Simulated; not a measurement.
The calculation used an electronic-structure code, DFT PBE, scalar-relativistic, plane waves, PAW. All cells share a 420 eV cutoff and Γ-centred k meshes spaced about 0.3 Å⁻¹ or finer (0.25 for metals, 2π included). Collinear spin where magnetic atoms keep a moment.

Temperature and zero-point effects are left out.

Two relaxed structures of MnBr4:

A. (ferromagnetic moments up to 2.7 μB)

```cif
data_structure
_symmetry_space_group_name_H-M 'P-43m'
_symmetry_Int_Tables_number 215
_cell_length_a 5.9761
_cell_length_b 5.9761
_cell_length_c 5.9761
_cell_angle_alpha 90.000
_cell_angle_beta 90.000
_cell_angle_gamma 90.000
_cell_volume 213.43
loop_
_atom_site_label
_atom_site_type_symbol
_atom_site_symmetry_multiplicity
_atom_site_Wyckoff_symbol
_atom_site_fract_x
_atom_site_fract_y
_atom_site_fract_z
_atom_site_occupancy
Mn1 Mn 1 a 0.00000 0.00000 0.00000 1
Br1 Br 4 e 0.21949 0.21949 0.21949 1
```

B. (ferromagnetic moments up to 2.7 μB)

```cif
data_structure
_symmetry_space_group_name_H-M 'I-43m'
_symmetry_Int_Tables_number 217
_cell_length_a 7.9583
_cell_length_b 7.9583
_cell_length_c 7.9583
_cell_angle_alpha 90.000
_cell_angle_beta 90.000
_cell_angle_gamma 90.000
_cell_volume 504.03
loop_
_atom_site_label
_atom_site_type_symbol
_atom_site_symmetry_multiplicity
_atom_site_Wyckoff_symbol
_atom_site_fract_x
_atom_site_fract_y
_atom_site_fract_z
_atom_site_occupancy
Mn1 Mn 2 a 0.00000 0.00000 0.00000 1
Br1 Br 8 c 0.33518 0.33518 0.66482 1
```

Question: Which form is favoured at zero pressure, and by what margin per atom?

Answer: They are level within the accuracy (5 meV/atom apart, with A the lower in these runs). A has space group P-43m (No. 215), 42.7 Å³/atom and no gap on its mesh; B has space group I-43m (No. 217), 50.4 Å³/atom and no gap. In A, Mn has 4 Br at 2.27 Å; Br is surrounded by 1 Mn at 2.27 Å. In B, Mn is surrounded by 4 Br at 2.27 Å; around Br lies 1 Mn at 2.27 Å. Both come from trial cells of a structure search, whose lowest cell (Cmmm, 32.8 Å³/atom) lies 33 meV/atom below the lower of the two.

The k mesh leaves some 4 meV/atom of noise in the energy of each metallic cell. Weakly bound directions are ill-defined at this level, which has no dispersion term (P-43m, I-43m), and this can change margins and order among such cells. No Hubbard U is applied to the open shell of Mn. Another magnetic order may lie lower. In such compounds a missing gap is often an artefact of a semilocal functional without U, since the open shell pins the Fermi level. Cells relaxed within their symmetry can be saddle points. Some types were kept out of the candidates beforehand, so the set may lack a known form.

Cost: 3 of the runs behind this (PBE cell relaxation; inputs of 5 atoms) took 30 to 68 s of wall time each, on 1 to 4 threads of Arm Neoverse V2. Launch command of the longest: `dft run input.yaml --threads 1 --pin off --max-ram 2560MiB --backend cpu --events-out ev --progress --plain --runs-dir out`. The hosts were shared with other jobs. The program was a development build.
